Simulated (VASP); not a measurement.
Crystal: GeSb2Te4.

```
Ge Sb Te
1.0
    -2.88096    2.88096    6.21361
     2.88096   -2.88096    6.21361
     2.88096    2.88096   -6.21361
Ge Sb Te
1 2 4
Direct
  0.00000 0.00000 0.00000
  0.25000 0.75000 0.50000
  0.75000 0.25000 0.50000
  0.76579 0.76579 0.00000
  0.23421 0.23421 0.00000
  0.00000 0.50000 0.50000
  0.50000 0.00000 0.50000
```

The cell was built by a generator and needn't be a form met in nature.

| Property | Result |
| --- | --- |
| Program | VASP 6.6.1 |
| Task | relaxation of cell and atoms |
| Functional | PBE |
| Potentials or basis | VASP PAW PBE potentials, release 64 (Ge_d, Sb, Te) |
| Cutoff | 520 eV |
| k mesh | 4 × 4 × 4 |
| Occupations | gaussian, width 0.15 eV |
| Spin | no spin polarisation |

At the start: pressure 6.7 GPa; volume 29.47 Å³/atom.

Task: Where does the relaxation end?

Result: Over 8 steps the energy falls by 103.6 meV/atom and the volume is 32.75 Å³/atom (+11.1 %); space group I4/mmm (No. 139, to 0.05 Å).

Step by step:
| step | energy change (eV) | largest force (eV/Å) | pressure (GPa) | volume (Å³) |
| --- | --- | --- | --- | --- |
| 1 | 0.0000 | 0.0288 | 6.74 | 206.29 |
| 2 | -0.5591 | 0.3031 | -2.27 | 244.99 |
| 3 | -0.6771 | 0.2588 | -0.24 | 231.59 |
| 4 | -0.6770 | 0.2590 | -0.48 | 232.11 |
| 5 | -0.6895 | 0.3128 | 0.00 | 230.40 |
| 6 | -0.6924 | 0.3512 | 0.17 | 229.27 |
| 7 | -0.7050 | 0.2656 | 0.10 | 229.26 |
| 8 | -0.7251 | 0.0530 | -0.16 | 229.22 |

Final structure:
```
Ge Sb Te
1.0
    -3.06380    3.06380    6.10485
     3.06380   -3.06380    6.10485
     3.06380    3.06380   -6.10485
Ge Sb Te
1 2 4
Direct
  0.00000 0.00000 0.00000
  0.25000 0.75000 0.50000
  0.75000 0.25000 0.50000
  0.75728 0.75728 0.00000
  0.24272 0.24272 0.00000
  0.00000 0.50000 0.50000
  0.50000 0.00000 0.50000
```

Caveat: the k mesh is coarse (spacing up to 0.39 Å⁻¹), so the values aren't converged.

Timing: the PBE cell relaxation behind this (7 atoms in its input) took 94 s on 4 MPI ranks of Intel Xeon 6975P-C (Granite Rapids). The command was `mpirun -np 4 vasp_std > vasp.out`. The host was shared, so the time is rough.
